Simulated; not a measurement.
TaAl₂N₃: rattling a relaxed structure

The structure comes from a generated guess, relaxed at this level; another structure or a mixture of phases may lie lower.

Level of theory: DFT PBE, scalar-relativistic, plane waves, PAW. Settings: cutoff 420 eV, Γ-centred mesh 12×12×6 on the computed 6-atom cell, Gaussian smearing of 0.02 eV; no spin polarisation.

The cell below (6 atoms, space group P-6m2 (No. 187)) is relaxed within its symmetry.

```xyz
6
Lattice="2.8923 0.0000 0.0000 -1.4461 2.5048 0.0000 0.0000 0.0000 8.0641" Properties=species:S:1:pos:R:3 pbc="T T T"
Ta    0.0000    1.6698    4.0320
Al    0.0000    1.6698    1.2945
Al    0.0000    1.6698    6.7696
N     0.0000    0.0000    0.0000
N     0.0000    0.0000    2.5756
N     0.0000    0.0000    5.4885
```

For the test a repeat of it with 12 atoms (edges 2.89, 2.89, 16.13 Å) was strained at random (σ = 1.5 % a component), the atoms were moved at random (σ = 0.15 Å), and all was relaxed again on a coarse 6×6×1 mesh (in the run’s order of axes) with 0.10 eV smearing, with no symmetry imposed.

Spin–orbit coupling, which can matter for Ta, is left out.

Question: Is the structure stable against such a distortion?

Answer: It doesn't return. The energy falls by 400 meV/atom on that mesh, the volume changes by -4.7 %, and the end has space group R3m (No. 160) at a loose tolerance. Relaxed again on a 12×12×12 mesh with 0.02 eV smearing, the new structure lies 398 meV/atom below the first (mesh in the axes of the run's cell; the cell below is made exact in the group named). Space group R3m (No. 160), trigonal, a = 2.915 Å, c = 22.699 Å. Around Ta lie 6 N at 2.22–2.23 Å, 1 Al at 2.66 Å, 6 Ta at 2.91 Å and 3 Al at 3.07 Å; Al on its first site has 6 N at 2.01–2.07 Å, 9 Al at 2.88–2.91 Å and 3 Ta at 3.07 Å; Al on its second site is surrounded by 6 N at 2.03–2.08 Å and 1 Ta at 2.66 Å; around N on its first site lie 6 Al at 2.03–2.07 Å; 2 more sites not described.

```cif
data_structure
_symmetry_space_group_name_H-M 'P 1'
_symmetry_Int_Tables_number 1
_cell_length_a 7.7513
_cell_length_b 7.7513
_cell_length_c 7.7513
_cell_angle_alpha 21.675
_cell_angle_beta 21.675
_cell_angle_gamma 21.675
_cell_volume 55.68
loop_
_atom_site_label
_atom_site_type_symbol
_atom_site_fract_x
_atom_site_fract_y
_atom_site_fract_z
_atom_site_occupancy
Ta1 Ta 0.52841 0.52841 0.52841 1
Al1 Al 0.97481 0.97481 0.97481 1
Al2 Al 0.41118 0.41118 0.41118 1
N1 N 0.69464 0.69464 0.69464 1
N2 N 0.25943 0.25943 0.25943 1
N3 N 0.13142 0.13142 0.13142 1
```

Wall times, where recorded: PBE single point (12 atoms), 3.5 s; PBE cell relaxation (3 runs, 6 to 12 atoms), 48 s to 3.7 min each. They ran on one thread of Arm Neoverse V1. Launch command: `dft run input.yaml --threads 1 --pin off --max-ram 2560MiB --backend cpu --events-out ev --progress --plain --runs-dir out`. The times give a sense of scale, and aren't a controlled comparison. The hosts were shared with other jobs. The program was a development build.
